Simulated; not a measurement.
Below is a relaxed structure of TaSe₂. The cell was found from a structure generator's guess, not taken from experiment.

Computed with an electronic-structure code, DFT PBE+D3(BJ), scalar-relativistic, plane waves, PAW. Cutoff 420 eV, Γ-centred mesh, Gaussian smearing, no spin polarisation.

This is a two-dimensional sheet: the third axis spans vacuum and isn't periodic.

```cif
data_structure
_symmetry_space_group_name_H-M 'P 1'
_symmetry_Int_Tables_number 1
_cell_length_a 3.4400
_cell_length_b 3.4400
_cell_length_c 43.9182
_cell_angle_alpha 90.000
_cell_angle_beta 90.000
_cell_angle_gamma 120.000
_cell_volume 450.09
loop_
_atom_site_label
_atom_site_type_symbol
_atom_site_fract_x
_atom_site_fract_y
_atom_site_fract_z
_atom_site_occupancy
Ta1 Ta 0.00000 0.00000 0.18523 1
Ta2 Ta 0.33333 0.66667 0.33847 1
Se1 Se 0.66667 0.33333 0.22313 1
Se2 Se 0.33333 0.66667 0.14698 1
Se3 Se 0.00000 0.00000 0.37672 1
Se4 Se 0.66667 0.33333 0.30057 1
```

The zero of energy is the elements' standard structures at the same level; no fitted shifts are applied.

Task: What layer group does it have?

Result: p-3m1 (No. 72). In-plane cell: a = 3.440 Å, b = 3.440 Å, γ = 120.0°, thickness 10.09 Å between the outermost nuclei. Ta at height 1.68 Å has 6 Se at 2.59–2.60 Å; Se at height 3.34 Å has 3 Ta at 2.59 Å; Se at height 0.00 Å has 3 Ta at 2.60 Å.

Task: What is its formation energy per atom?

Result: −0.71 eV/atom. It lies below the elements, which doesn't yet make it stable against other compounds or structures.

Task: Is it a metal?

Result: Yes, bands cross the Fermi level on the 12×12×1 mesh.

The last run used a 12×12×1 mesh for its 6-atom cell and Gaussian smearing of 0.10 eV. Spin–orbit coupling, which can matter for Ta, is left out. A structure relaxed within its symmetry needn't be a true minimum.

Wall times with 6 atoms in the input, where recorded: PBE+D3(BJ) single point (3 runs), 27 s to 1.7 min each; PBE+D3(BJ) cell relaxation (2 runs), 3.5 to 6 min each. They ran on one thread of Intel Xeon at 2.5 GHz (Skylake/Cascade Lake). Launch command: `dft run input.yaml --threads 1 --pin off --max-ram 2560MiB --backend cpu --events-out ev --progress --plain --runs-dir out`. The times give a sense of scale, and aren't a controlled comparison. The hosts were shared, and the program was a development build.
